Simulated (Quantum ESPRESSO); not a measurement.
A run of Quantum ESPRESSO 7.5:

File pw.in:

```
&CONTROL
  calculation = 'scf'
  prefix = 'pwscf'
  outdir = './tmp'
  pseudo_dir = './pseudo'
  tprnfor = .true.
  disk_io = 'low'
/
&SYSTEM
  ibrav = 0
  celldm(1) = 8
  nat = 3
  ntyp = 2
  ecutwfc = 56
  ecutrho = 448
  nbnd = 23
  occupations = 'smearing'
  smearing = 'gaussian'
  degauss = 0.00367493
  nspin = 2
  starting_magnetization(1) = 0.1429
  starting_magnetization(2) = 0
  nosym = .true.
/
&ELECTRONS
  conv_thr = 7.5d-07
  electron_maxstep = 100
  mixing_beta = 0.7
  mixing_ndim = 20
  startingpot = 'file'
  mixing_fixed_ns = 5
/
ATOMIC_SPECIES
W    183.8400 w_pbe_v1.2.uspp.F.UPF
Te   127.6000 te_pbe_v1.uspp.F.UPF
CELL_PARAMETERS alat
  0.4910971308771   0.2835350604837   1.4847715874976
 -0.4910971308771   0.2835350604837   1.4847715874976
  0.0000000000000  -0.5670701209675   1.4847715874976
ATOMIC_POSITIONS crystal
W      0.0000000000    0.0000000000    0.0000000000
Te     0.2520000000    0.2520000000    0.2520000000
Te     0.7480000000    0.7480000000    0.7480000000
K_POINTS automatic
3 3 3 0 0 0
HUBBARD {atomic}
U W-5d 4.0
```

File pp_density.in:

```
&INPUTPP
  prefix = 'pwscf'
  outdir = './tmp'
  filplot = 'density.dat'
  plot_num = 0
/
&PLOT
  nfile = 1
  filepp(1) = 'density.dat'
  iflag = 3
  output_format = 6
  fileout = 'density.cube'
/
```

pp_potential.in

```
&INPUTPP
  prefix = 'pwscf'
  outdir = './tmp'
  filplot = 'potential.dat'
  plot_num = 11
/
&PLOT
  nfile = 1
  filepp(1) = 'potential.dat'
  iflag = 3
  output_format = 6
  fileout = 'potential.cube'
/
```

The input pp_spin.in:

```
&INPUTPP
  prefix = 'pwscf'
  outdir = './tmp'
  filplot = 'spin.dat'
  plot_num = 6
/
&PLOT
  nfile = 1
  filepp(1) = 'spin.dat'
  iflag = 3
  output_format = 6
  fileout = 'spin.cube'
/
```

The input start.in:

```
&CONTROL
  calculation = 'scf'
  prefix = 'pwscf'
  outdir = './tmp'
  pseudo_dir = './pseudo'
  disk_io = 'nowf'
/
&SYSTEM
  ibrav = 0
  celldm(1) = 8
  nat = 3
  ntyp = 2
  ecutwfc = 56
  ecutrho = 448
  nbnd = 23
  occupations = 'smearing'
  smearing = 'gaussian'
  degauss = 0.00367493
  nspin = 2
  starting_magnetization(1) = 0.1429
  starting_magnetization(2) = 0
  nosym = .true.
/
&ELECTRONS
  conv_thr = 7.5d-07
  electron_maxstep = 1
  mixing_beta = 0.7
  mixing_ndim = 20
  scf_must_converge = .false.
/
ATOMIC_SPECIES
W    183.8400 w_pbe_v1.2.uspp.F.UPF
Te   127.6000 te_pbe_v1.uspp.F.UPF
CELL_PARAMETERS alat
  0.4910971308771   0.2835350604837   1.4847715874976
 -0.4910971308771   0.2835350604837   1.4847715874976
  0.0000000000000  -0.5670701209675   1.4847715874976
ATOMIC_POSITIONS crystal
W      0.0000000000    0.0000000000    0.0000000000
Te     0.2520000000    0.2520000000    0.2520000000
Te     0.7480000000    0.7480000000    0.7480000000
K_POINTS automatic
3 3 3 0 0 0
HUBBARD {atomic}
U W-5d 4.0
```

File occup.txt:

```
 0.9351 -0.0350 -0.0833  0.1669 -0.1572
-0.0350  0.8901 -0.0196  0.2829  0.1272
-0.0833 -0.0196  0.0080 -0.0223  0.0109
 0.1669  0.2829 -0.0223  0.1239  0.0114
-0.1572  0.1272  0.0109  0.0114  0.0430
 0.0000  0.0000  0.0000  0.0000  0.0000
 0.0000  0.0000  0.0000  0.0000  0.0000
 0.0000  0.0000  0.0000  0.0000  0.0000
 0.0000  0.0000  0.0000  0.0000  0.0000
 0.0000  0.0000  0.0000  0.0000  0.0000
 0.0000  0.0000  0.0000  0.0000  0.0000
 0.0000  0.0000  0.0000  0.0000  0.0000
 0.0000  0.0000  0.0000  0.0000  0.0000
 0.0000  0.0000  0.0000  0.0000  0.0000
 0.0000  0.0000  0.0000  0.0000  0.0000
 0.0000  0.0000  0.0000  0.0000  0.0000
 0.0000  0.0000  0.0000  0.0000  0.0000
 0.0000  0.0000  0.0000  0.0000  0.0000
 0.0000  0.0000  0.0000  0.0000  0.0000
 0.0000  0.0000  0.0000  0.0000  0.0000
 0.0000  0.0000  0.0000  0.0000  0.0000
 0.0000  0.0000  0.0000  0.0000  0.0000
 0.0000  0.0000  0.0000  0.0000  0.0000
 0.0000  0.0000  0.0000  0.0000  0.0000
 0.0000  0.0000  0.0000  0.0000  0.0000
 0.0000  0.0000  0.0000  0.0000  0.0000
 0.0000  0.0000  0.0000  0.0000  0.0000
 0.0000  0.0000  0.0000  0.0000  0.0000
 0.0000  0.0000  0.0000  0.0000  0.0000
 0.0000  0.0000  0.0000  0.0000  0.0000
```

Potentials or basis: GBRV 1.5 PBE.

Launch:

```bash
$ OMP_NUM_THREADS=1 mpirun -n 2 pw.x -nk 2 -in start.in > start.out
$ cp occup.txt tmp/pwscf.save/occup.txt
$ OMP_NUM_THREADS=1 mpirun -n 2 pw.x -nk 2 -in pw.in > pw.out
$ OMP_NUM_THREADS=1 mpirun -n 1 pp.x -in pp_density.in > pp_density.out
$ OMP_NUM_THREADS=1 mpirun -n 1 pp.x -in pp_potential.in > pp_potential.out
$ OMP_NUM_THREADS=1 mpirun -n 1 pp.x -in pp_spin.in > pp_spin.out
```

Hardware: 2 MPI ranks on Arm Neoverse V2, on a shared host.

How long does it take, and how much memory?

Run time: 6.2 min on 2 MPI ranks on Arm Neoverse V2, on a shared host, peak memory 1.1 GiB a rank. Counts: scf iterations 64, k pools 2, bands 23, k points 14, g dense 101715.
